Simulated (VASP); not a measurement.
**TlBr in VASP 6.6.1, relaxation**

INCAR

```
ISIF = 4
LWAVE = .FALSE.
ENCUT = 600
EDIFF = 1E-7
LCHARG = .FALSE.
LREAL = .FALSE.
LASPH = .TRUE.
GGA = PE
NBANDS = 17
NSW = 40
PREC = Accurate
NELM = 94
IBRION = 2
SIGMA = 0.02
ISMEAR = -1
EDIFFG = -5E-3
```

KPOINTS

```
KPOINTS created by Atomic Simulation Environment
0
Gamma
8 8 8
0 0 0
```

POSCAR

```
Tl Br
 1.0000000000000000
     0.0000000000000000    2.7064580000000000    2.7064580000000000
     2.7064580000000000    0.0000000000000000    2.7064580000000000
     2.7064580000000000    2.7064580000000000    0.0000000000000000
 Tl  Br
   1   1
Cartesian
  0.0000000000000000  0.0000000000000000  0.0000000000000000
  2.7064580000000000  2.7064580000000000  2.7064580000000000
```

The recommended PBE PAW datasets give the neutral cell 20 valence electrons.

Command

```
mpirun -np 1 vasp_std
```

OSZICAR

```
N       E                     dE             d eps       ncg     rms          rms(c)
DAV:   1     0.116851734349E+03    0.11685E+03   -0.11281E+04  1002   0.124E+03
DAV:   2     0.142501617754E+01   -0.11543E+03   -0.11191E+03  1203   0.266E+02
DAV:   3    -0.222300441169E+01   -0.36480E+01   -0.36380E+01  1139   0.416E+01
DAV:   4    -0.224374260044E+01   -0.20738E-01   -0.20736E-01  1267   0.348E+00
DAV:   5    -0.224393145951E+01   -0.18886E-03   -0.18886E-03  1156   0.316E-01    0.183E+01
DAV:   6    -0.218648403024E+01    0.57447E-01   -0.83476E-02  1095   0.180E+00    0.108E+01
DAV:   7    -0.218269698188E+01    0.37870E-02   -0.62045E-02  1128   0.141E+00    0.612E-01
DAV:   8    -0.218112996523E+01    0.15670E-02   -0.94313E-03  1051   0.670E-01    0.122E-01
DAV:   9    -0.218125735889E+01   -0.12739E-03   -0.57650E-04  1210   0.165E-01    0.101E-01
DAV:  10    -0.218129038745E+01   -0.33029E-04   -0.50897E-05  1085   0.543E-02    0.222E-02
DAV:  11    -0.218129693959E+01   -0.65521E-05   -0.14356E-05  1113   0.296E-02    0.125E-02
DAV:  12    -0.218129720688E+01   -0.26728E-06   -0.73741E-07  1156   0.622E-03    0.278E-03
DAV:  13    -0.218129725386E+01   -0.46988E-07   -0.15522E-07  1059   0.241E-03
   1 F= -.21812973E+01 E0= -.21812894E+01  d E =-.218130E+01
```

From OUTCAR

```
k-points           NKPTS =     29   k-points in BZ     NKDIM =     29   number of bands    NBANDS=     17

   NELECT =      20.0000    total number of electrons

   dimension x,y,z NGX =    32 NGY =   32 NGZ =   32
   dimension x,y,z NGXF=    64 NGYF=   64 NGZF=   64

  energy-cutoff  :      600.00
  volume of cell :       39.65
      direct lattice vectors                 reciprocal lattice vectors
     0.000000000  2.706458000  2.706458000    -0.184743307  0.184743307  0.184743307
     2.706458000  0.000000000  2.706458000     0.184743307 -0.184743307  0.184743307
     2.706458000  2.706458000  0.000000000     0.184743307  0.184743307 -0.184743307

 k-points in reciprocal lattice and weights: KPOINTS created by Atomic Simulation Env
   0.00000000  0.00000000  0.00000000       0.002
   0.12500000  0.00000000  0.00000000       0.016
   0.25000000  0.00000000  0.00000000       0.016
   0.37500000  0.00000000  0.00000000       0.016
   0.50000000  0.00000000  0.00000000       0.008
   0.12500000  0.12500000  0.00000000       0.012
   0.25000000  0.12500000  0.00000000       0.047
   0.37500000  0.12500000  0.00000000       0.047
   ...

 E-fermi :   9.9646

 k-point     1 :       0.0000    0.0000    0.0000
  band No.  band energies     occupation
      1      -9.3068      2.00000
      2      -2.5816      2.00000
      3      -2.5816      2.00000
      4      -2.5567      2.00000
      5      -2.5567      2.00000
      6      -2.5567      2.00000
      7       4.5765      2.00000
      8       4.5765      2.00000
      9       4.5765      2.00000
     10       4.6449      2.00000
     11      16.3266      0.00000
     12      16.3266      0.00000
     13      16.3266      0.00000
     14      17.1531      0.00000
     15      17.1733      0.00000
     16      17.1733      0.00000
     17      17.1733      0.00000

 k-point     2 :       0.1250    0.0000    0.0000
  band No.  band energies     occupation
      1      -9.1739      2.00000
      2      -2.6485      2.00000
      3      -2.6485      2.00000
      4      -2.5776      2.00000
      5      -2.5226      2.00000
      6      -2.5226      2.00000
      7       2.7146      2.00000
      8       4.7390      2.00000
      9       4.7390      2.00000
     10       6.5573      2.00000
     11      14.3616      0.00000
     12      15.3919      0.00000
     13      15.3919      0.00000
     14      16.8409      0.00000
     15      17.0867      0.00000
     16      17.0867      0.00000
     17      19.2708      0.00000

 k-point     3 :       0.2500    0.0000    0.0000
  band No.  band energies     occupation
      1      -8.8209      2.00000
      2      -2.8077      2.00000
      3      -2.8077      2.00000
      4      -2.6630      2.00000
      5      -2.4326      2.00000
      6      -2.4326      2.00000
      7       1.1199      2.00000
      8       5.1476      2.00000
      9       5.1476      2.00000
     10       8.2263      2.00000
     11      12.4268      0.00000
     12      13.6602      0.00000
     13      13.6602      0.00000
     14      16.8152      0.00000
     15      17.8152      0.00000
     16      17.8152      0.00000
     17      22.1681      0.00000

 ...

  Total       13.5676110     13.5676110     13.5676110      0.0000000     -0.0000000      0.0000000
  in kB      548.2518368    548.2518368    548.2518368      0.0000000     -0.0000000      0.0000000
  external PRESSURE =     548.2518368 kB  Pullay stress =       0.0000000 kB

 POSITION                                       TOTAL-FORCE (eV/Angst)
 -----------------------------------------------------------------------------------
      0.00000      0.00000      0.00000         0.000000      0.000000      0.000000
      2.70646      2.70646      2.70646         0.000000      0.000000      0.000000
 -----------------------------------------------------------------------------------
    total drift:                                0.000000     -0.000000     -0.000000

  FREE ENERGIE OF THE ION-ELECTRON SYSTEM (eV)
  ---------------------------------------------------
  free  energy   TOTEN  =        -2.1812972539 eV

  energy  without entropy=       -2.1812815417  energy(sigma->0) =       -2.18128940
```

It converged. Results: relaxed cell vector lengths 3.828, 3.828, 3.828 Å; relaxed cell volume 39.65 Å³.

On sound settings the PBE relaxation ends at 77.64 Å³.

The run took about 25 s on one core of a shared host (Intel Xeon Platinum 8488C) and held 0.18 GiB at most.
